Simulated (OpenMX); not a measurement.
Crystal: CuO.

```
Cu O
1.0
     0.00000    2.32725    2.32725
     2.32725    0.00000    2.32725
     2.32725    2.32725    0.00000
Cu O
1 1
Direct
  0.00000 0.00000 0.00000
  0.25000 0.25000 0.25000
```

Measurements of this composition are mostly on another form, of space group No. 15.

Base run:

```yaml
Program: OpenMX 3.8.5
Functional: PBE
Dispersion: D3(BJ)
Potentials_or_basis: OpenMX 2013 PBE set, Cu6.0H-s3p2d2, O6.0-s2p2d1, grid cutoff 500 Ry
k_mesh: 7 × 7 × 7
Occupations: fermi-dirac, width 0.05 eV
Spin: no spin polarisation
```

Its results: band gap on the k mesh none (metal or under the smearing width); pressure -10.1 GPa.

Task: The run is repeated on the same cell with these changes: dispersion from D3(BJ) to D3. What comes out?

Result: Band gap on the k mesh none (metal or under the smearing width); pressure -8.5 GPa.

Caveats: the basis of atomic orbitals isn't converged, which shifts pressures, moduli and gaps; an odd number of electrons without spin polarisation forces a metal; a magnetic or distorted state may lie lower; the run has no spin polarisation; semilocal functionals often make such compounds metallic where correlation or magnetic order opens a gap, which also shifts bond lengths; pairwise dispersion overbinds metals, which lowers pressure and volume.

Wall time of the runs with 2 atoms in the input: PBE+D3 single point, 45 s; PBE+D3(BJ) single point, 47 s. They ran on one thread of Arm Neoverse V2. This isn't a like-for-like benchmark. The hosts were shared with other jobs, which can slow a run.
